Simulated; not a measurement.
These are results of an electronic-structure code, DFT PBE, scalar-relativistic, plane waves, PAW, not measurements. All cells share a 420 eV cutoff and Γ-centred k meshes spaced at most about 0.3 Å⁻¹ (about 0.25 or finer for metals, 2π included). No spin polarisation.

These are static total energies at zero pressure.

Question: Order these relaxed structures of Ga4SeS by energy, lowest first, with the energy over the lowest of them.
A.

```cif
data_structure
_symmetry_space_group_name_H-M 'F-43m'
_symmetry_Int_Tables_number 216
_cell_length_a 9.3037
_cell_length_b 9.3037
_cell_length_c 9.3037
_cell_angle_alpha 90.000
_cell_angle_beta 90.000
_cell_angle_gamma 90.000
_cell_volume 805.31
loop_
_atom_site_label
_atom_site_type_symbol
_atom_site_symmetry_multiplicity
_atom_site_Wyckoff_symbol
_atom_site_fract_x
_atom_site_fract_y
_atom_site_fract_z
_atom_site_occupancy
Ga1 Ga 16 e 0.10157 0.10157 0.89843 1
Se1 Se 4 c 0.25000 0.25000 0.25000 1
S1 S 4 d 0.25000 0.25000 0.75000 1
```

B.

```cif
data_structure
_symmetry_space_group_name_H-M 'F-43m'
_symmetry_Int_Tables_number 216
_cell_length_a 7.9081
_cell_length_b 7.9081
_cell_length_c 7.9081
_cell_angle_alpha 90.000
_cell_angle_beta 90.000
_cell_angle_gamma 90.000
_cell_volume 494.55
loop_
_atom_site_label
_atom_site_type_symbol
_atom_site_symmetry_multiplicity
_atom_site_Wyckoff_symbol
_atom_site_fract_x
_atom_site_fract_y
_atom_site_fract_z
_atom_site_occupancy
Ga1 Ga 16 e 0.87489 0.37489 0.87489 1
Se1 Se 4 d 0.25000 0.25000 0.75000 1
S1 S 4 a 0.00000 0.00000 0.00000 1
```

Answer: B (0 meV/atom), A (41 meV/atom). Forms: B F-43m; A F-43m. Both come from invented guesses. The lowest form computed isn't among them: it has space group P4/mmm (No. 123), 25.1 Å³/atom and lies 174 meV/atom below the best shown. Even the lowest of the cells shown lies +0.18 eV/atom against the elements.

Cells relaxed within their symmetry can be saddle points. Some candidate types were left out of the draw beforehand, so a known form may be missing.
